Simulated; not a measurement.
## A series in volume per atom on Te

Results calculated with a development build, not measured. Equation of state of a cubic crystal from periodic Kohn-Sham density functional theory without spin; pressure of the converged LAPW basis.

Cell of the first row (space group Fd-3m, No. 227):
```
cell vectors (Å)
   0.0000     3.4953     3.4953
   3.4953     0.0000     3.4953
   3.4953     3.4953     0.0000
atoms (fractions of the cell vectors)
Te  0.00000  0.00000  0.00000
Te  0.25000  0.25000  0.25000
```

Settings of every row: formula Te; structure type diamond; functional r2SCAN; spin treatment none; k mesh 8x8x8; occupation method fermi-dirac; occupation width 0.1 eV; datasets all-electron LAPW; dirac inner shells no; nucleus point.

Limits: a cubic model structure, not a phase known at ambient conditions; modest k-mesh, values are not fully converged in k; no spin-orbit coupling, which can matter with elements this heavy.

| row | volume per atom (Å³) | pressure (GPa) | energy above lowest point (meV/atom) |
| --- | --- | --- | --- |
| 1 | 42.701 | 2.161 | 18.52 |
| 2 | 44.094 | 1.038 | 4.76 |
| 3 | 45.486 | ? | ? |
| 4 | 46.878 | -0.727 | 2.9 |
| 5 | 48.271 | -1.416 | 12.3 |

Question: what pressure should row 3 give?

Worked fit of pressure. Take u = (V_r/V)^(2/3) − 1 with V_r = 45.486 Å³ an atom, which is twice the finite (Eulerian) strain; such expansions in the strain, on which the Birch-Murnaghan equation of state is built, carry the rest volume and the bulk modulus. The shown rows have u = 0.04302, 0.02094, -0.0199, -0.03884. Least squares give pressure = 0.0836 + 43.18 × u + 118.34 × u² GPa; a straight line predicts inner rows, each left out in turn, worse (root mean square 0.11 against 0.0044 GPa). The rows lie off it by 0.001, -0.002, 0.002, -0.001. The pressure vanishes at u = -0.0019, or V = 45.62 Å³ an atom, and there the bulk modulus at fixed shape and fractions is B = −V dP/dV = (2/3)(1 + u) dP/du = 28.4 GPa. The withheld row has u = 0, so the fit gives 0.0836 + 43.18 × (0) + 118.34 × (0)² = 0.084 GPa.

The calculation gave 0.084 GPa. The fit meets it to the printed digit.

The other values of row 3: energy above lowest point 0 meV/atom.
